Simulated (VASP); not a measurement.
Wanted: the native input for a VASP 6.6.1 run.

* Task: chemical shielding
* Functional: PBE
* Potentials or basis: VASP PAW PBE potentials, release 64 (Si, C, H)
* Cutoff: 500 eV
* k mesh: 1 × 1 × 1
* Occupations: gaussian, width 0.02 eV
* Spin: no spin polarisation
* Further INCAR settings: ALGO = Normal; EDIFF = 1e-08

The structure of SiC4H12 lies in POSCAR:

```
SiH12C4
1.0
   14.0000000000      0.0000000000      0.0000000000
    0.0000000000     14.0000000000      0.0000000000
    0.0000000000      0.0000000000     13.5000000000
Si C H
1 4 12
Direct
    0.4930287500      0.4909983600      0.5001828600
    0.4623148200      0.4056080700      0.3969201100
    0.4921479600      0.6171851400      0.4512539600
    0.4021566800      0.4793516400      0.6026167000
    0.6154955400      0.4618485000      0.5499406300
    0.3909905400      0.4208291400      0.3662218900
    0.4622418900      0.3310993600      0.4232279600
    0.5142251100      0.4107185000      0.3357937400
    0.5098728200      0.6689006400      0.5099767000
    0.4213887500      0.6364133600      0.4215845600
    0.5446234600      0.6263029300      0.3911567800
    0.3296929600      0.4959694300      0.5758143300
    0.4009443200      0.4062395000      0.6328203300
    0.4181773900      0.5284564300      0.6642062600
    0.6183237500      0.3884050700      0.5791469300
    0.6703070400      0.4680239300      0.4917124100
    0.6355569600      0.5106220000      0.6105323300
```

The input as run:

INCAR

```
PREC     = Accurate       # precision mode
ENCUT    = 500            # plane-wave cutoff, eV
EDIFF    = 1E-8           # SCF threshold, eV
ISMEAR   = 0              # smearing method
SIGMA    = 0.02           # smearing width, eV
LREAL    = False          # projectors in reciprocal space
LASPH    = True           # aspherical terms in the spheres
NELM     = 60             # most SCF steps
ALGO     = Normal         # electronic algorithm
ISIF     = 2              # what is computed and relaxed
LWAVE    = False          # write WAVECAR
LCHARG   = False          # write CHGCAR
GGA      = PE             # functional
LCHIMAG  = True         
DQ       = 0.001        
ICHIBARE = 1            
LNMR_SYM_RED= True
```

KPOINTS

```
Automatic mesh
0
Gamma
  1 1 1
```

Potentials or basis: VASP PAW PBE potentials, release 64 (Si, C, H).

Launch:

```bash
$ cat potpaw_PBE.64/Si/POTCAR potpaw_PBE.64/C/POTCAR potpaw_PBE.64/H/POTCAR > POTCAR
$ mpirun -np 1 vasp_std > vasp.out
```

Run time: 62 min on 1 thread of Intel(R) Xeon(R) Platinum 8488C (Sapphire Rapids), with other jobs on the host, peak memory 1.8 GiB.
